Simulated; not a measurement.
The calculation used DFT PBE, scalar-relativistic, plane waves, PAW. All cells share a 420 eV cutoff and Γ-centred k meshes spaced at most about 0.3 Å⁻¹ (about 0.25 or finer for metals, 2π included). No spin polarisation.

These are static total energies at zero pressure.

Two forms of Cd3TePb4 were relaxed alike.

A.

```cif
data_structure
_symmetry_space_group_name_H-M 'Pm-3m'
_symmetry_Int_Tables_number 221
_cell_length_a 6.3269
_cell_length_b 6.3269
_cell_length_c 6.3269
_cell_angle_alpha 90.000
_cell_angle_beta 90.000
_cell_angle_gamma 90.000
_cell_volume 253.26
loop_
_atom_site_label
_atom_site_type_symbol
_atom_site_symmetry_multiplicity
_atom_site_Wyckoff_symbol
_atom_site_fract_x
_atom_site_fract_y
_atom_site_fract_z
_atom_site_occupancy
Cd1 Cd 3 d 0.00000 0.00000 0.50000 1
Te1 Te 1 b 0.50000 0.50000 0.50000 1
Pb1 Pb 1 a 0.00000 0.00000 0.00000 1
Pb2 Pb 3 c 0.50000 0.50000 0.00000 1
```

B.

```cif
data_structure
_symmetry_space_group_name_H-M 'P6mm'
_symmetry_Int_Tables_number 183
_cell_length_a 6.7248
_cell_length_b 6.7248
_cell_length_c 6.2564
_cell_angle_alpha 90.000
_cell_angle_beta 90.000
_cell_angle_gamma 120.000
_cell_volume 245.03
loop_
_atom_site_label
_atom_site_type_symbol
_atom_site_symmetry_multiplicity
_atom_site_Wyckoff_symbol
_atom_site_fract_x
_atom_site_fract_y
_atom_site_fract_z
_atom_site_occupancy
Cd1 Cd 3 c 0.50000 0.00000 0.54814 1
Te1 Te 1 a 0.00000 0.00000 0.63846 1
Pb1 Pb 3 c 0.50000 0.00000 0.05157 1
Pb2 Pb 1 a 0.00000 0.00000 0.13772 1
```

**Question.** Which would you expect to be lower, and how large is the difference?

**Answer.** They are level within the accuracy (1 meV/atom apart, with A the lower in these runs). A has space group Pm-3m (No. 221), 31.7 Å³/atom and no gap on its mesh; B has space group P6mm (No. 183), 30.6 Å³/atom and no gap. Counting Cd or Pb atoms around Te (for each partner element, those within 1.25 times its shortest distance or 1.15 times the sum of covalent radii, where it is the nearest in units of that sum or under 1.3), A has Te 6 and B has Te 8. Even the lower one lies +0.05 eV/atom against the reference forms of the elements (uncorrected), so neither is stable at this level. In A, Cd is surrounded by 6 Pb at 3.16 Å; Te is surrounded by 6 Pb at 3.16 Å; Pb on a site of symmetry m-3m has 6 Cd at 3.16 Å; 1 more site not described. In B, Cd is surrounded by 2 Pb at 3.11–3.15 Å, 4 Cd at 3.36 Å and 2 Te at 3.41 Å; Te has 2 Pb at 3.12–3.13 Å and 6 Cd at 3.41 Å; around Pb on a site of symmetry 2mm lie 2 Cd at 3.11–3.15 Å and 6 Pb at 3.36–3.41 Å; 1 more site not described. Both come from invented guesses. The lowest form computed isn't among them: it has space group Fmm2 (No. 42), 29.6 Å³/atom and lies 52 meV/atom below the best shown.

For metals, differences of a few meV/atom aren't resolved. These runs have no spin–orbit coupling, which can matter for Pb and Te. Cells relaxed within their symmetry can be saddle points. Some types were kept out of the candidates beforehand, so the set may lack a known form.
